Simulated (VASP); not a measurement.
Runs of VASP 6.6.1 on CrTe. Symmetry: Fm-3m, No. 225, cubic system. Conventional cell: a = 5.979 Å, b = 5.979 Å, c = 5.979 Å, α = 90.00°, β = 90.00°, γ = 90.00°. Cr (site symmetry m-3m) is surrounded by 6 Te at 2.99 Å. Around Te (site symmetry m-3m) lie 6 Cr at 2.99 Å. The cell comes from a database or a generator and needn't be the stable form of this composition.

```csv
level,spin,U,fixed moment (μB),further INCAR settings,gap on the mesh (eV),pressure (GPa),moment (μB)
PBE+U,"collinear, random start",Cr d U = 5 eV,-,ALGO = Fast; EDIFF = 1e-06; NBANDS = 20,none,-2.8,4.00
PBEsol+U,"collinear, ferromagnetic start",Cr d U = 2 eV,-,ALGO = Fast; EDIFF = 1e-06; NBANDS = 20,none,-7.2,4.00
PBE+U,"collinear, ferromagnetic start",Cr d U = 5 eV,1,ALGO = Fast; EDIFF = 1e-06; NBANDS = 20,-,-2.4,1.00
PBE+U,"collinear, random start",Cr d U = 6 eV,-,ALGO = Normal; EDIFF = 1e-06,none,(a),4.00
PBE+U,"collinear, ferromagnetic start",Cr d U = 5 eV,-,ALGO = Fast; EDIFF = 1e-07; NBANDS = 20,none,-2.8,4.00
```

Alike in all rows: task single point; potentials or basis VASP PAW PBE potentials, release 64 (Cr_pv, Te); cell as given; k mesh 6 × 6 × 6; cutoff (eV) 520; smearing gaussian 0.05 eV.

Fill in the values left out.

(a) -2.3.

Caveats: a cell with one magnetic atom can't hold antiferromagnetic order, which such compounds often take; the U is typed as a test and isn't derived for this compound; the PAW data sets were made with another functional, which shifts forces and pressure a little (some runs); the moment is held away from its start (some runs); the total moment is fixed, so each spin has its own Fermi level (some runs).

A k mesh can miss the band edges, and the runs leave out spin-orbit coupling on Te.

A gap of «none» marks a metal or a gap under the smearing width.

Wall-clock times with 2 atoms in the input: PBEsol+U single point, 26 s; PBE+U single point (4 runs), 26 to 49 s each. They ran on one MPI rank of Intel Xeon Platinum 8488C (Sapphire Rapids). Launch command: `mpirun -np 1 vasp_std > vasp.out`. This isn't a like-for-like benchmark. The hosts were shared with other jobs, which can slow a run.
